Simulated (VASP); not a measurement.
**VASP 6.6.1 run: KH**

INCAR

```
ENCUT = 520
SIGMA = 0.02
LWAVE = .FALSE.
AMIX = 0.1
LASPH = .TRUE.
NBANDS = 12
LREAL = .FALSE.
EDIFF = 1E-7
LCHARG = .FALSE.
IBRION = -1
ISMEAR = -1
PREC = Accurate
LMAXMIX = 6
NELM = 120
ISIF = 2
GGA = PE
NSW = 0
```

KPOINTS

```
KPOINTS created by Atomic Simulation Environment
0
Gamma
8 8 8
0 0 0
```

POSCAR

```
K  H
 1.0000000000000000
     3.3644112236999999    0.0000000000000000    0.0000000000000000
     0.0000000000000000    3.3644112236999999    0.0000000000000000
     0.0000000000000000    0.0000000000000000    3.2961136758000000
 K   H
   1   1
Cartesian
  0.0000000000000000  0.0000000000000000  0.0000000000000000
  1.6822056118499999  1.6822056118499999  1.6480568378999998
```

The recommended PBE PAW datasets give the neutral cell 10 valence electrons.

Command

```
mpirun -np 1 vasp_std
```

Task: How does this run end, and what does it give?

Result: It converged. Results: gap between bands v and c on the k mesh 2.23 eV; least direct gap on the k mesh 3.57 eV; pressure 1.1 GPa. Band v is the last that the valence electrons fill when counted band by band, and c is the next.

OSZICAR

```
N       E                     dE             d eps       ncg     rms          rms(c)
DAV:   1     0.547803978289E+02    0.54780E+02   -0.48150E+03  1800   0.767E+02
DAV:   2    -0.347488463373E+01   -0.58255E+02   -0.56262E+02  2104   0.209E+02
DAV:   3    -0.523945911146E+01   -0.17646E+01   -0.17613E+01  2556   0.291E+01
DAV:   4    -0.528595964352E+01   -0.46501E-01   -0.46491E-01  2340   0.421E+00
DAV:   5    -0.528765440119E+01   -0.16948E-02   -0.16947E-02  2612   0.623E-01    0.419E+00
DAV:   6    -0.509509726215E+01    0.19256E+00   -0.37187E-02  1948   0.969E-01    0.381E+00
DAV:   7    -0.465038850036E+01    0.44471E+00   -0.10471E+00  1912   0.474E+00    0.343E+00
DAV:   8    -0.465883364672E+01   -0.84451E-02   -0.69054E-02  2036   0.182E+00    0.209E+00
DAV:   9    -0.466157316792E+01   -0.27395E-02   -0.94718E-03  2088   0.906E-01    0.327E-01
DAV:  10    -0.466234163944E+01   -0.76847E-03   -0.17055E-02  1936   0.622E-01    0.283E-01
DAV:  11    -0.466081872178E+01    0.15229E-02   -0.49378E-03  1864   0.251E-01    0.711E-02
DAV:  12    -0.466087215180E+01   -0.53430E-04   -0.21739E-04  2004   0.959E-02    0.777E-02
DAV:  13    -0.466087395139E+01   -0.17996E-05   -0.10115E-05  2148   0.163E-02    0.669E-02
DAV:  14    -0.466087447518E+01   -0.52379E-06   -0.14775E-05  1852   0.236E-02    0.970E-03
DAV:  15    -0.466087417312E+01    0.30206E-06   -0.10388E-06  2056   0.666E-03    0.691E-03
DAV:  16    -0.466087422019E+01   -0.47069E-07   -0.22765E-08  1056   0.975E-04
   1 F= -.46608742E+01 E0= -.46608742E+01  d E =-.631013E-13
```

On sound settings PBE gives a gap of 2.23 eV on its mesh and a pressure of 1.1 GPa for the intended cell.

Time and hardware: the VASP run behind this (2 atoms in its input) needed 14 s on one MPI rank of Intel Xeon 6975P-C. The host was shared, so the time is rough.
